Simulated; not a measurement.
Level of theory: DFT PBE, scalar-relativistic, plane waves, PAW. Each cell gets a short relaxation within its symmetry: 420 eV, a coarse mesh through Γ, smearing of 0.15 eV, at most 16 steps to 0.08 eV/Å and 0.8 GPa. No spin polarisation. Energies are free energies per atom, good to about 0.1 eV/atom between metallic cells, end volumes are rough, and groups of ends are read at 0.1 Å.

Two unrelaxed guesses for Al₃Si₂F:

A.

```
CELL_PARAMETERS angstrom
3.41500 0.00000 0.00000
-1.70750 2.95748 0.00000
0.00000 0.00000 8.37000
ATOMIC_POSITIONS crystal
Al 0.33333 0.66667 0.16670
Al 0.66667 0.33333 0.83330
Al 0.00000 0.00000 0.50000
Si 0.66667 0.33333 0.33330
Si 0.33333 0.66667 0.66670
F 0.00000 0.00000 0.00000
```

B.

```
CELL_PARAMETERS angstrom
0.00000 3.63395 3.88912
3.27893 0.00000 3.88912
3.27893 3.63395 0.00000
ATOMIC_POSITIONS crystal
Al 0.54368 0.54368 0.95632
Al 0.04368 0.04368 0.45632
Al 0.01801 0.01801 0.98199
Si 0.64196 0.95161 0.04839
Si 0.95161 0.64196 0.35804
F 0.46841 0.46841 0.53159
```

Question: Which is lower as given, and which after relaxing?

Answer: As given, A is lower by 0.33 eV/atom. Relaxed, B is lower by 0.26 eV/atom, so the order turns round. A goes from P-3m1 at 14.1 Å³/atom to P-3m1 at 16.6 Å³/atom and gains 0.18 eV/atom. B goes from Fmm2 at 15.4 Å³/atom to Fmm2 at 17.0 Å³/atom and gains 0.77 eV/atom. The closest pair in A goes from Al–F and Al–Si at 2.41 Å to Al–F at 2.48 Å. The closest pair in B goes from Al–Si at 2.06 Å to Al–F at 1.71 Å. At the end: counting Al or Si atoms around F (for each partner element, those within 1.25 times its shortest distance or 1.15 times the sum of covalent radii, where it is the nearest in units of that sum or under 1.3; the shortest distance is added where it is long for a bond), A has F 6 from 2.5 Å and B has F 1. B holds Si–Si pairs (shortest 2.39 Å); in A the shortest Si–Si distance is 3.66 Å.

Run times: of two of the runs behind this (PBE cell relaxation; inputs of 6 atoms), the shorter took 2.8 s of wall time and the longer 13 s, on one thread of AMD EPYC 9R45 (Zen 5). Launch command: `dft run input.yaml --threads 1 --pin off --max-ram 2560MiB --backend cpu --events-out ev --progress --plain --runs-dir out`. The hosts were shared with other jobs. The program was a development build.
